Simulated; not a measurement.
Method: DFT PBE, scalar-relativistic, plane waves, PAW. Settings: cutoff 420 eV, Γ-centred meshes spaced at most about 0.3 Å⁻¹, and about 0.25 Å⁻¹ or finer for metals (2π included), Gaussian smearing. No spin polarisation.

These are static total energies at zero pressure.

Compare these two cells of Cd4SbO, each relaxed at this level.

A.

Space group I4/mmm (No. 139). a = 5.935 Å, b = 5.935 Å, c = 9.585 Å, α = 90.00°, β = 90.00°, γ = 90.00°
```json
{"atom": "Cd", "site": "4d", "symmetry": "-4m2", "x": "0.0000", "y": "0.5000", "z": "0.2500"}
{"atom": "Cd", "site": "4e", "symmetry": "4mm", "x": "0.5000", "y": "0.5000", "z": "0.2912"}
{"atom": "Sb", "site": "2b", "symmetry": "4/mmm", "x": "0.5000", "y": "0.5000", "z": "0.0000"}
{"atom": "O", "site": "2a", "symmetry": "4/mmm", "x": "0.0000", "y": "0.0000", "z": "0.0000"}
```

B.

Space group P-43m (No. 215). a = 5.732 Å, b = 5.732 Å, c = 5.732 Å, α = 90.00°, β = 90.00°, γ = 90.00°
```csv
atom,site,symmetry,x,y,z
Cd,4e,.3m,0.2200,0.2200,0.2200
Sb,1b,-43m,0.5000,0.5000,0.5000
O,1a,-43m,0.0000,0.0000,0.0000
```

Problem. Which would you expect to be lower, and how large is the difference?

Solution. B is lower, by 196 meV/atom. A has space group I4/mmm (No. 139), 28.1 Å³/atom and no gap on its mesh; B has space group P-43m (No. 215), 31.4 Å³/atom and no gap. Counting Cd or Sb atoms around O (for each partner element, those within 1.25 times its shortest distance or 1.15 times the sum of covalent radii, where it is the nearest in units of that sum or under 1.3), A has O 2 and B has O 4. The lower one is the more open, so pressure narrows the difference. In A, Cd on a site of symmetry -4m2 has 4 Cd at 2.99 Å; around Sb lie 2 Cd at 2.79 Å; O is surrounded by 2 Cd at 2.00 Å; 1 more site not described. In B, around Cd lie 1 O at 2.18 Å and 1 Sb at 2.78 Å; Sb is surrounded by 4 Cd at 2.78 Å; around O lie 4 Cd at 2.18 Å. Both come from invented guesses. The lowest form computed isn't among them: it has space group P4/mmm (No. 123), 23.2 Å³/atom and lies 30 meV/atom below the best shown.

These runs have no spin–orbit coupling, which can matter for Sb. Cells relaxed within their symmetry can be saddle points. Some candidate types were left out of the draw beforehand, so a known form may be missing.
